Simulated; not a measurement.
The cell is an ordered 4-atom cell of CuScO2 on the rocksalt lattice (R-3m); cell and atoms were relaxed with r2SCAN. It is trigonal, R-3m (No. 166); conventional cell a = 3.177 Å, c = 14.775 Å, 10.76 Å³ an atom. Around Cu lie 6 O at 2.30 Å; around Sc lie 6 O at 2.13 Å; around O lie 3 Sc at 2.13 Å and 3 Cu at 2.30 Å.

The questions ask for values computed with a PAW code on this geometry. All values are calculated for a non-magnetic cell, which may be hypothetical.

Task: What gap does r2SCAN give, and where are the band edges?

Result: With r2SCAN the valence top lies at k = (-0.052, 0.255, 0.255) and the conduction bottom at Γ, 1.36 eV higher; the smallest vertical gap, at Γ, is 2.01 eV.

Task: How does the gap change from r2SCAN to LDA (10×10×10)?

Result: LDA gives an indirect gap of 0.92 eV, from k = (-0.052, 0.255, 0.255) to Γ; the least direct gap is 1.63 eV at Γ. The gap differs by -0.43 eV from r2SCAN's.

Task: What does PBE0 give for the gap (6×6×6 mesh)?

Result: With PBE0 the valence top lies at k = (-0.052, 0.255, 0.255) and the conduction bottom at Γ, 3.65 eV higher; the smallest vertical gap, at Γ, is 4.48 eV. The gap differs by +2.29 eV from r2SCAN's.

Task: How does the gap change from r2SCAN to Hartree-Fock (6×6×6)?

Result: The Hartree-Fock gap is indirect, 12.95 eV (k = (-0.052, 0.255, 0.255) to Γ), below the direct gap of 14.06 eV at k = (-0.052, 0.255, 0.255). The gap differs by +11.59 eV from r2SCAN's.

Task: Order these levels by the gap that they give, smallest first.
A. LDA
B. DDH-PBE0
C. HSE06
D. PBE0
E. r2SCAN
F. Hartree-Fock

Result: A (0.92 eV), E (1.36 eV), B (2.49 eV), C (2.91 eV), D (3.65 eV), F (12.95 eV).

Task: How strongly does the crystal screen a field with clamped ions (r2SCAN)?

Result: ε∞: 5.96 along x and y, 6.14 along z. Born charges, averaged over directions: Cu +1.12, Sc +4.21, O -2.67 e.

Where an edge lies off the special points, it is a point of the mesh or the k point where a search put PBE's edge or least direct gap, reused for the other functionals, whose own edges may lie a little apart.

Coordinates of k points refer to the reciprocal vectors of the primitive cell of the runs.

PBE's own run along the path (0.93 eV) came before the search for the edges and missed one, so it isn't listed. Run but not listed, since they were read on a mesh alone, on too coarse a mesh, or into states of the vacuum: LC-ωPBE.

Timing: 11 timed runs behind this (inputs of 4 atoms) took 3.7 s to 3.3 min of wall time each (median 69 s), on 2 threads of Arm Neoverse V2. Of these: PBE band structure, 3.7 s; LDA single point, 3.8 s; r2SCAN single point, 7.8 s; r2SCAN relaxation, 20 s; PBE0 single point, 2.2 min; HSE06 single point, 2.3 min. Launch command: `dft run input.yaml --threads 2 --pin off --max-ram 2211MiB --backend cpu --events-out ev --progress --plain --runs-dir out`. The times give a sense of scale, and aren't a controlled comparison. The hosts were shared, and the program was a development build.
